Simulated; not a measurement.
Theory: DFT PBE, scalar-relativistic, plane waves, PAW. Cutoff 420 eV, Γ-centred meshes of about 0.25 Å⁻¹ or finer for metals and 0.3 Å⁻¹ for insulators (2π included), Gaussian smearing. No spin polarisation.

All energies are static (0 K, no zero-point motion).

Compare these two cells of SnC2, each relaxed at this level.

1.

```cif
data_structure
_symmetry_space_group_name_H-M 'Pnnm'
_symmetry_Int_Tables_number 58
_cell_length_a 4.3266
_cell_length_b 5.4435
_cell_length_c 3.4402
_cell_angle_alpha 90.000
_cell_angle_beta 90.000
_cell_angle_gamma 90.000
_cell_volume 81.02
loop_
_atom_site_label
_atom_site_type_symbol
_atom_site_symmetry_multiplicity
_atom_site_Wyckoff_symbol
_atom_site_fract_x
_atom_site_fract_y
_atom_site_fract_z
_atom_site_occupancy
Sn1 Sn 2 a 0.00000 0.00000 0.00000 1
C1 C 4 g 0.11993 0.42448 0.00000 1
```

2.

```cif
data_structure
_symmetry_space_group_name_H-M 'P-3m1'
_symmetry_Int_Tables_number 164
_cell_length_a 4.2925
_cell_length_b 4.2925
_cell_length_c 11.4292
_cell_angle_alpha 90.000
_cell_angle_beta 90.000
_cell_angle_gamma 120.000
_cell_volume 182.37
loop_
_atom_site_label
_atom_site_type_symbol
_atom_site_symmetry_multiplicity
_atom_site_Wyckoff_symbol
_atom_site_fract_x
_atom_site_fract_y
_atom_site_fract_z
_atom_site_occupancy
Sn1 Sn 1 b 0.00000 0.00000 0.50000 1
Sn2 Sn 2 d 0.33333 0.66667 0.36097 1
C1 C 6 g 0.66665 0.00000 0.00000 1
```

Problem. Which would you expect to be lower, and how large is the difference?

Solution. Cell 2 is lower, by 0.90 eV/atom. Cell 1 has the marcasite type, space group Pnnm (No. 58), 13.5 Å³/atom and no gap on its mesh; cell 2 has space group P-3m1 (No. 164), 20.3 Å³/atom and no gap. Counting C atoms around Sn (those within 1.25 times the shortest such distance or 1.15 times the sum of covalent radii; a plus sign parts nearer from farther groups; the shortest distance is added where it is long for a bond; a slash parts the counts of unlike sites), cell 1 has Sn 6 and cell 2 has Sn 6+6 from 4.4 Å/48 from 5.9 Å. Cell 1 holds C–C pairs (shortest 1.32 Å); cell 2 holds C–C nets (shortest 1.43 Å). Even the lower one lies +0.13 eV/atom against the reference forms of the elements (uncorrected), so neither is stable at this level. In cell 1, Sn has 6 C at 2.37–2.41 Å; C is surrounded by 1 C at 1.32 Å and 3 Sn at 2.37–2.41 Å. In cell 2, around Sn on a site of symmetry -3m lie 6 Sn at 2.94 Å; around Sn on a site of symmetry 3m lie 3 Sn at 2.94 Å; around C lie 3 C at 1.43 Å. Both come from trial cells of a structure search, whose lowest cell (P1, 20.5 Å³/atom) lies 57 meV/atom below the lower of the two.

No dispersion correction is applied, so the spacing and binding between layers, chains or molecules are poorly described (P-3m1), and this can change margins and order among such cells. Cell 2 has imaginary phonons (to 50i cm⁻¹ on its k mesh, which matters in a metal), so it may be a saddle point. A kick in its own cell came back all the same. Other cells relaxed within their symmetry can be saddle points. Some structure types and database cells were kept out of the candidates from the start, so a known form may be missing.

Wall time of the runs, where recorded: PBE cell relaxation (3 runs, 6 to 18 atoms), 59 s to 6.5 min each on 1 to 4 threads; PBE phonon run, 16 min on 3 threads. They ran on Intel Xeon Platinum 8259CL (Skylake/Cascade Lake). Launch command of the longest: `dft run input.yaml --threads 3 --pin off --max-ram 7680MiB --backend cpu --events-out ev --progress --plain --runs-dir out`. Each time covers all that its run computed. The hosts were shared, and the program was a development build.
